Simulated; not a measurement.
Level of theory: DFT PBE, scalar-relativistic, plane waves, PAW. All cells share a 420 eV cutoff and Γ-centred k meshes spaced about 0.3 Å⁻¹ or finer (0.25 for metals, 2π included). No spin polarisation.

Temperature and zero-point effects are left out.

Two relaxed structures of Na3Re2Te2:

A.

```
CELL_PARAMETERS angstrom
1.70321 -15.62686 0.00000
1.70321 15.62686 0.00000
0.00000 0.00000 3.33819
ATOMIC_POSITIONS crystal
Na 0.30445 0.69555 0.00000
Na 0.00000 0.00000 0.00000
Na 0.69555 0.30445 0.00000
Re 0.11446 0.88553 0.00000
Re 0.88553 0.11446 0.00000
Te 0.42391 0.57609 0.50000
Te 0.57609 0.42391 0.50000
```

B.

```
CELL_PARAMETERS angstrom
5.04265 -2.34048 0.00000
5.04265 2.34048 0.00000
-1.35658 0.00000 6.81222
ATOMIC_POSITIONS crystal
Na 0.37011 0.37011 0.24574
Na 0.62989 0.62989 0.75426
Na 0.00000 0.00000 0.00000
Re 0.10755 0.10755 0.45944
Re 0.89245 0.89245 0.54056
Te 0.66578 0.66578 0.26646
Te 0.33422 0.33422 0.73354
```

Task: Which is lower in energy, and by how much?

Result: B is lower, by 0.37 eV/atom. A has space group Cmmm (No. 65), 25.4 Å³/atom and no gap on its mesh; B has space group C2/m (No. 12), 23.0 Å³/atom and no gap. Counting Na or Re atoms around Te (for each partner element, those within 1.25 times its shortest distance or 1.15 times the sum of covalent radii, where it is the nearest in units of that sum or under 1.3; a plus sign parts groups by distance over the sum of covalent radii), A has Te 4+4+2 and B has Te 10. The denser one is the lower, and pressure would at first widen the difference. Even the lower one lies +0.17 eV/atom against the reference forms of the elements (uncorrected), so neither is stable at this level. Both come from trial cells of a structure search.

Spin–orbit coupling, which can matter for Re and Te, is left out. Trial moments fell under 0.15 μB along the way in Cmmm and C2/m; another start might hold them. With atoms moved at random, B came back. A had no clear such test and can be a saddle point.

Wall time of the runs, where recorded: PBE single point (2 runs, 7 atoms), 43 s to 2.4 min each on one thread; PBE cell relaxation (2 runs, 7 atoms), 5.5 to 7 min each on one thread; PBE phonon run, 38 min on 3 threads. They ran on Arm Neoverse V1. Launch command of the longest: `dft run input.yaml --threads 3 --pin off --max-ram 7680MiB --backend cpu --events-out ev --progress --plain --runs-dir out`. Each time covers all that its run computed. The hosts were shared with other jobs. The program was a development build.
